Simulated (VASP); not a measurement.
# Fe (Fd-3m) in VASP: a series of runs

Runs on Fe. Level: PBE. Tasks: relaxation of cell and atoms, single point.

Program: VASP 6.6.1. These are calculated values, not measurements. Logs are shortened: lines on timing, memory, paths and dates and some standing lists are left out, and cuts for length are marked.

## Step 1: The undisturbed crystal

The structure is cubic, space group Fd-3m (No. 227). The conventional cell has a = 4.872 Å, b = 4.872 Å, c = 4.872 Å, α = 90.00°, β = 90.00°, γ = 90.00°. Fe (site symmetry -43m) has 4 Fe at 2.11 Å as nearest neighbours.

This isn't the form of Fe at room conditions, which is bcc.

## Step 2: Relaxation of cell and atoms, PBE, collinear spin, typed start (cell and atoms relaxed from a first guess)

The input, INCAR:

```
PREC     = Accurate       # precision mode
ENCUT    = 600            # plane-wave cutoff, eV
EDIFF    = 1E-6           # SCF threshold, eV
ISMEAR   = -1             # smearing method
SIGMA    = 0.03           # smearing width, eV
LREAL    = False          # projectors in reciprocal space
LASPH    = True           # aspherical terms in the spheres
NELM     = 150            # most SCF steps
ALGO     = Fast           # electronic algorithm
ISIF     = 3              # what is computed and relaxed
LWAVE    = False          # write WAVECAR
LCHARG   = False          # write CHGCAR
ISPIN    = 2              # spin polarisation
MAGMOM   = 3 3            # initial moments
LORBIT   = 11             # projections on sites
LMAXMIX  = 4              # l up to which the mixer works
GGA      = PE             # functional
IBRION   = 2              # ionic algorithm
NSW      = 100            # ionic steps
EDIFFG   = -0.005         # ionic threshold
```

The input, KPOINTS:

```
regular mesh
0
Gamma
  13 13 13
```

The input, POSCAR:

```
Fe
1.0
    0.0000000000      2.6362644168      2.6362644168
    2.6362644168      0.0000000000      2.6362644168
    2.6362644168      2.6362644168      0.0000000000
Fe
2
Direct
    0.0000000000      0.0000000000      0.0000000000
    0.2500000000      0.2500000000      0.2500000000
```

Potentials or basis: VASP PAW PBE potentials, release 64 (Fe).

The run is started by

```sh
cat potpaw_PBE.64/Fe/POTCAR > POTCAR
mpirun -np 1 vasp_std > vasp.out
```

OUTCAR:

```text
PREC = Accurate
   ENCUT = 600
   EDIFF = 1E-6
   ISMEAR = -1
   LREAL = False
   LASPH = True
   NELM = 150
   ISIF = 3
   ISPIN = 2
   LORBIT = 11
   GGA = PE
   IBRION = 2
   NSW = 100
   EDIFFG = -0.005

 ion  position               nearest neighbor table
   1  0.000  0.000  0.000-   2 2.28   2 2.28   2 2.28   2 2.28
   2  0.250  0.250  0.250-   1 2.28   1 2.28   1 2.28   1 2.28

  LATTYP: Found a face centered cubic cell.
 ALAT       =     5.2725288336

  Lattice vectors:

 A1 = (   0.0000000000,   2.6362644168,   2.6362644168)
 A2 = (   2.6362644168,   0.0000000000,   2.6362644168)
 A3 = (   2.6362644168,   2.6362644168,   0.0000000000)

Analysis of symmetry for initial positions (statically):
=====================================================================
 Subroutine PRICEL returns:
 Original cell was already a primitive cell.

 Routine SETGRP: Setting up the symmetry group for a
 face centered cubic supercell.

 Subroutine GETGRP returns: Found 48 space group operations
 (whereof 24 operations were pure point group operations)
 out of a pool of 48 trial point group operations.

The static configuration has the point symmetry T_d .
 The point group associated with its full space group is O_h .

Analysis of symmetry for dynamics (positions and initial velocities):
=====================================================================
 Subroutine PRICEL returns:
 Original cell was already a primitive cell.

 Routine SETGRP: Setting up the symmetry group for a
 face centered cubic supercell.

 Subroutine GETGRP returns: Found 48 space group operations
 (whereof 24 operations were pure point group operations)
 out of a pool of 48 trial point group operations.

The dynamic configuration has the point symmetry T_d .
 The point group associated with its full space group is O_h .

Analysis of structural, dynamic, and magnetic symmetry:
=====================================================================
 Subroutine PRICEL returns:
 Original cell was already a primitive cell.

 Routine SETGRP: Setting up the symmetry group for a
 face centered cubic supercell.

 Subroutine GETGRP returns: Found 48 space group operations
 (whereof 24 operations were pure point group operations)
 out of a pool of 48 trial point group operations.

The overall configuration has the point symmetry T_d .
 The point group associated with its full space group is O_h .

 Subroutine INISYM returns: Found 48 space group operations
 (whereof 24 operations are pure point group operations),
 and found     1 'primitive' translations

----------------------------------------------------------------------------------------

                                     Primitive cell

  volume of cell :      36.6435
[... 100 lines left out ...]
   NELECT =      16.0000    total number of electrons
   NUPDOWN=      -1.0000    fix difference up-down
   EMIN   =  10.00;   EMAX   =-10.00  energy-range for DOS
   EFERMI =   0.00;   METHOD = LEGACY
   ISMEAR =    -1;   SIGMA  =   0.03  broadening in eV -4-tet -1-fermi 0-gaus
   EFERMI_NEDOS =   21; number of points for ismear=-14 and -15
   IALGO  =     68    algorithm
   IMIX   =      4    mixing-type and parameters
     AMIX     =   0.40;   BMIX     =  1.00
     AMIX_MAG =   1.60;   BMIX_MAG =  1.00
  volume/ion in A,a.u.               =      18.32       123.64
  Fermi-wavevector in a.u.,A,eV,Ry     =   1.241984  2.347009 20.987303  1.542523
  Thomas-Fermi vector in A             =   2.376358
   LORBIT       =     11    0 simple, 1 ext, 2 COOP (PROOUT), +10 PAW based schemes
   GGA     = PE    functional components
   LHFCALC =     F    Hartree Fock is set to
   AEXX    =    0.0000 exact exchange contribution
   IVDW    =     0    specifies the selected vdW correction
   LEPSILON=     F    determine dielectric tensor
   LRPA    =     F    only Hartree local field effects (RPA)
 conjugate gradient relaxation of ions
 spin polarized calculation
 RMM-DIIS sequential band-by-band and
  energy-cutoff  :      600.00
  volume of cell :       36.64
 maximum number of plane-waves:      1243
 NGX is ok and might be reduce to    30
   NGX = 15   NGY = 15   NGZ = 15

--------------------------------------- Ionic step        1  -------------------------------------------

 number of electron      15.9999997 magnetization       0.2243823

 Free energy of the ion-electron system (eV)
  ---------------------------------------------------
  ext. energy  EPLUGINS =         0.00000000
  ---------------------------------------------------
  free energy    TOTEN  =       -13.31766094 eV

  energy without entropy =      -13.30725636  energy(sigma->0) =      -13.31245865

 E-fermi :   1.8343     XC(G=0): -10.3479

 val. band max:        1.8333892551   @ k =   0.4615   0.0000   0.0000
 cond. band min:       1.8421320312   @ k =   0.3846   0.1538   0.0000
 fundamental gap:      0.0087427761
 Fermi energy:         1.8342560506

 spin component 1

 k-point     1 :       0.0000    0.0000    0.0000
  band No.  band energies     occupation
      1      -3.7667      1.00000
      2      -0.2063      1.00000
      3      -0.2063      1.00000
      4      -0.0536      1.00000
      5      -0.0536      1.00000
      6      -0.0536      1.00000
      7       1.5141      0.99998
      8       1.5141      0.99998
      9       1.5141      0.99998
     10       2.5911      0.00000
     11       2.5911      0.00000
     12      13.7622      0.00000
[... 1042 lines left out ...]
 number of electron      15.9999997 magnetization       0.0000000

 number of electron      15.9999997 magnetization      -0.0000000

 Free energy of the ion-electron system (eV)
  ---------------------------------------------------
  ext. energy  EPLUGINS =         0.00000000
  ---------------------------------------------------
  free energy    TOTEN  =       -13.99894302 eV

  energy without entropy =      -13.99200097  energy(sigma->0) =      -13.99547199

 E-fermi :   3.6731     XC(G=0): -11.5682

 val. band max:        3.6615905424   @ k =   0.3077   0.1538   0.0769
 cond. band min:       3.6751201541   @ k =   0.3846   0.0000   0.0000
 fundamental gap:      0.0135296116
 Fermi energy:         3.6730708152

 spin component 1

 k-point     1 :       0.0000    0.0000    0.0000
  band No.  band energies     occupation
      1      -3.0146      1.00000
      2       0.9077      1.00000
      3       0.9077      1.00000
      4       1.2186      1.00000
      5       1.2186      1.00000
      6       1.2186      1.00000
      7       3.2867      1.00000
      8       3.2867      1.00000
      9       3.2867      1.00000
     10       4.9331      0.00000
     11       4.9331      0.00000
     12      18.0745      0.00000
[... 882 lines left out ...]
  FREE ENERGIE OF THE ION-ELECTRON SYSTEM (eV)
  ---------------------------------------------------
  free  energy   TOTEN  =       -13.9989430203 eV

  energy  without entropy=      -13.9920009679  energy(sigma->0) =      -13.99547199

 reached required accuracy - stopping structural energy minimisation

 total charge

# of ion       s       p       d       tot
------------------------------------------
    1        0.588   0.442   6.472   7.502
    2        0.588   0.442   6.472   7.502
--------------------------------------------------
tot          1.175   0.885  12.944  15.004

 magnetization (x)

# of ion       s       p       d       tot
------------------------------------------
    1        0.000   0.000   0.000   0.000
    2        0.000   0.000   0.000   0.000
--------------------------------------------------
tot          0.000   0.000   0.000   0.000
```

OSZICAR:

```text
N       E                     dE             d eps       ncg     rms          rms(c)
DAV:   1     0.898650982440E+02    0.89865E+02   -0.81129E+03  5056   0.137E+03
DAV:   2    -0.115006776975E+02   -0.10137E+03   -0.92143E+02  5040   0.235E+02
[... 65 lines left out ...]
       N       E                     dE             d eps       ncg     rms          rms(c)
DAV:   1    -0.140001463647E+02   -0.12974E-02   -0.18997E-02  5299   0.247E+00    0.278E-01
RMM:   2    -0.139991602121E+02    0.98615E-03   -0.57610E-03  5040   0.110E+00    0.104E-01
RMM:   3    -0.139989602382E+02    0.19997E-03   -0.73356E-04  5040   0.478E-01    0.333E-02
RMM:   4    -0.139989462893E+02    0.13949E-04   -0.51295E-05  5040   0.541E-02    0.121E-02
RMM:   5    -0.139989435924E+02    0.26969E-05   -0.10973E-05  4924   0.550E-02    0.277E-03
RMM:   6    -0.139989430203E+02    0.57215E-06   -0.61966E-07  2854   0.700E-03
   6 F= -.13998943E+02 E0= -.13995472E+02  d E =-.727088E-04  mag=     0.0000
```

CONTCAR:

```text
Fe
   1.00000000000000
     0.0000000000000000    2.4282429501725504    2.4282429501725504
     2.4282429501725504    0.0000000000000000    2.4282429501725504
     2.4282429501725504    2.4282429501725504    0.0000000000000000
  Fe
     2
Direct
     0.0000000000000000    1.0000000000000000    0.0000000000000000
     0.2500000000000000    0.2500000000000000    0.2500000000000000

  0.00000000E+00  0.00000000E+00  0.00000000E+00
  0.00000000E+00  0.00000000E+00  0.00000000E+00
```

It took 3.8 min on 1 thread of Intel Xeon 6975P-C (Granite Rapids), shared host; peak memory 0.26 GiB.

What came out:

* Free energy: -13.9989 eV
* Relaxed volume: 14.32 Å³/atom
* Relaxed cell: a = 3.434 Å, b = 3.434 Å, c = 3.434 Å, α = 60.00°, β = 60.00°, γ = 60.00°
* Space group after relaxing (to 0.05 Å): Fd-3m (No. 227)
* Energy gained by relaxing: 340.6 meV/atom
* Ionic steps: 6
* Pressure after relaxing: 0.0 GPa
* Band gap on the k mesh: none (metal or under the smearing width)
* Net moment: 0.00 μB per cell
* Valence electrons inside the program's atomic spheres: Fe 7.50

Step by step:
```tsv
step	energy change (eV)	largest force (eV/Å)	pressure (GPa)	volume (Å³)
1	0.0000	0.0000	-21.66	36.64
2	-0.4049	0.0000	27.56	25.02
3	-0.6812	0.0000	-0.48	28.72
4	-0.6812	0.0000	0.41	28.57
5	-0.6812	0.0000	-0.44	28.71
6	-0.6813	0.0000	0.02	28.64
```

Final structure:
```
Fe
1.0
     0.00000    2.42824    2.42824
     2.42824    0.00000    2.42824
     2.42824    2.42824    0.00000
Fe
2
Direct
  0.00000 0.00000 0.00000
  0.25000 0.25000 0.25000
```

Caveat: the starting moments collapsed, and a magnetic state may lie lower; the volume moved by over 15 % at a fixed basis, so the end points are rough.

## Step 3: Single point, PBE, collinear spin, typed start (x and y stretched by -1 %, z held)

The input, INCAR:

```
PREC = Accurate ; ENCUT = 520
EDIFF = 1E-7 ; ISMEAR = -1
SIGMA = 0.03 ; LREAL = False
LASPH = True ; NELM = 150
ALGO = Normal ; ISIF = 2
LWAVE = False ; LCHARG = True
ISPIN = 2 ; MAGMOM = 3 3
LORBIT = 11 ; LMAXMIX = 4
GGA = PE ; LELF = True
LVHAR = True ; NBANDS = 19
```

The input, KPOINTS:

```
Automatic mesh
0
Gamma
  13 13 13
```

The input, POSCAR:

```
Fe
1.0
    0.0000000000      2.4117886078      2.4361501089
    2.4117886078      0.0000000000      2.4361501089
    2.4117886078      2.4117886078      0.0000000000
Fe
2
Direct
    0.0000000000      0.0000000000      0.0000000000
    0.2500000000      0.2500000000      0.2500000000
```

Potentials or basis: VASP PAW PBE potentials, release 64 (Fe).

The run is started by

```sh
cat potpaw_PBE.64/Fe/POTCAR > POTCAR
mpirun -np 1 vasp_std > vasp.out
```

OUTCAR:

```text
PREC = Accurate
   ENCUT = 520
   EDIFF = 1E-7
   ISMEAR = -1
   LREAL = False
   LASPH = True
   NELM = 150
   ISIF = 2
   ISPIN = 2
   LORBIT = 11
   GGA = PE

 ion  position               nearest neighbor table
   1  0.000  0.000  0.000-   2 2.10   2 2.10   2 2.10   2 2.10
   2  0.250  0.250  0.250-   1 2.10   1 2.10   1 2.10   1 2.10

  LATTYP: Found a body centered tetragonal cell.
 ALAT       =     3.4107841587
 C/A-ratio  =     1.4284985479

  Lattice vectors:

 A1 = (  -2.4117886078,   0.0000000000,   2.4361501089)
 A2 = (   2.4117886078,   0.0000000000,   2.4361501089)
 A3 = (   0.0000000000,   2.4117886078,  -2.4361501089)

Analysis of symmetry for initial positions (statically):
=====================================================================
 Subroutine PRICEL returns:
 Original cell was already a primitive cell.

 Routine SETGRP: Setting up the symmetry group for a
 body centered tetragonal supercell.

 Subroutine GETGRP returns: Found 16 space group operations
 (whereof  8 operations were pure point group operations)
 out of a pool of 16 trial point group operations.

The static configuration has the point symmetry D_2d.
 The point group associated with its full space group is D_4h.

Analysis of symmetry for dynamics (positions and initial velocities):
=====================================================================
 Subroutine PRICEL returns:
 Original cell was already a primitive cell.

 Routine SETGRP: Setting up the symmetry group for a
 body centered tetragonal supercell.

 Subroutine GETGRP returns: Found 16 space group operations
 (whereof  8 operations were pure point group operations)
 out of a pool of 16 trial point group operations.

The dynamic configuration has the point symmetry D_2d.
 The point group associated with its full space group is D_4h.

Analysis of structural, dynamic, and magnetic symmetry:
=====================================================================
 Subroutine PRICEL returns:
[... 154 lines left out ...]
  ext. energy  EPLUGINS =         0.00000000
  ---------------------------------------------------
  free energy    TOTEN  =       -13.99597517 eV

  energy without entropy =      -13.98915020  energy(sigma->0) =      -13.99256268

 E-fermi :   3.7633     XC(G=0): -11.6218

 val. band max:        3.7591270179   @ k =   0.2308   0.0000   0.2308
 cond. band min:       3.7638091366   @ k =  -0.1538   0.0000   0.1538
 fundamental gap:      0.0046821186
 Fermi energy:         3.7633030946

 spin component 1

 k-point     1 :       0.0000    0.0000    0.0000
  band No.  band energies     occupation
      1      -2.9753      1.00000
      2       0.9238      1.00000
      3       0.9908      1.00000
      4       1.2734      1.00000
      5       1.2734      1.00000
      6       1.2932      1.00000
[... 517 lines left out ...]
     18      22.4235      0.00000
     19      24.1476      0.00000

 [... further k-points ...]

 spin component 2

 k-point     1 :       0.0000    0.0000    0.0000
  band No.  band energies     occupation
      1      -2.9753      1.00000
      2       0.9238      1.00000
      3       0.9908      1.00000
      4       1.2734      1.00000
      5       1.2734      1.00000
      6       1.2932      1.00000
[... 517 lines left out ...]
     18      22.4235      0.00000
     19      24.1476      0.00000

 [... further k-points ...]

------------------------ aborting loop because EDIFF is reached ----------------------------------------

  FORCE on cell =-STRESS in cart. coord.  units (eV):
  Direction    XX          YY          ZZ          XY          YZ          ZX
  --------------------------------------------------------------------------------------
  -------------------------------------------------------------------------------------
  Total        0.2884908      0.2884908      0.2905576      0.0000000     -0.0000000      0.0000000
  in kB       16.3091009     16.3091009     16.4259422      0.0000000     -0.0000000      0.0000000
  external PRESSURE =      16.3480480 kB  Pullay stress =       0.0000000 kB

 VOLUME and BASIS-vectors are now :
 -----------------------------------------------------------------------------
  energy-cutoff  :      520.00
  volume of cell :       28.34
      direct lattice vectors                 reciprocal lattice vectors
     0.000000000  2.411788608  2.436150109    -0.207315019  0.207315019  0.205241868
     2.411788608  0.000000000  2.436150109     0.207315019 -0.207315019  0.205241868
     2.411788608  2.411788608  0.000000000     0.207315019  0.207315019 -0.205241868

 POSITION                                       TOTAL-FORCE (eV/Angst)
 -----------------------------------------------------------------------------------
      0.00000      0.00000      0.00000        -0.000000     -0.000000     -0.000000
      1.20589      1.20589      1.21808         0.000000      0.000000      0.000000
 -----------------------------------------------------------------------------------
    total drift:                                0.000000      0.000000      0.000000

  FREE ENERGIE OF THE ION-ELECTRON SYSTEM (eV)
  ---------------------------------------------------
  free  energy   TOTEN  =       -13.9959751692 eV

  energy  without entropy=      -13.9891501983  energy(sigma->0) =      -13.99256268

 total charge

# of ion       s       p       d       tot
------------------------------------------
    1        0.592   0.449   6.481   7.521
    2        0.592   0.449   6.481   7.521
--------------------------------------------------
tot          1.183   0.898  12.961  15.042

 magnetization (x)

# of ion       s       p       d       tot
------------------------------------------
    1        0.000  -0.000  -0.000  -0.000
    2        0.000  -0.000  -0.000  -0.000
--------------------------------------------------
tot          0.000  -0.000  -0.000  -0.000
```

stdout:

```text
POSCAR found type information on POSCAR Fe
 POSCAR found :  1 types and       2 ions
 scaLAPACK will be used
 LDA part: xc-table for (Slater+PW92), standard interpolation
 POSCAR, INCAR and KPOINTS ok, starting setup
 FFT: planning ... GRIDC
 FFT: planning ... GRID_SOFT
 FFT: planning ... GRID
 WAVECAR not read
 entering main loop
```

Run time: 1.8 min. Hardware: 1 thread of Intel Xeon 6975P-C (Granite Rapids), shared host; peak memory 0.28 GiB.

What came out:

| Property | Result |
| --- | --- |
| Free energy | -13.9960 eV |
| Pressure | 1.6 GPa |
| Band gap on the k mesh | none (metal or under the smearing width) |
| Net moment | 0.00 μB per cell |
| Valence electrons inside the program's atomic spheres | Fe 7.52 |

Levels at points of the mesh, in eV from the Fermi level:
Spin up:
| k point | band 5 | band 6 | band 7 | band 8 | band 9 | band 10 | band 11 | band 12 |
| --- | --- | --- | --- | --- | --- | --- | --- | --- |
| (0.00, 0.00, 0.00) | -2.49 | -2.47 | -0.42 | -0.38 | -0.38 | 1.27 | 1.29 | 14.50 |
Spin down:
```
           k point  band 6  band 7  band 8  band 9  band 10  band 11
(0.00, 0.00, 0.00)   -2.47   -0.42   -0.38   -0.38     1.27     1.29
```

Caveat: the starting moments collapsed, and a magnetic state may lie lower.

[end of part 1 of 2]
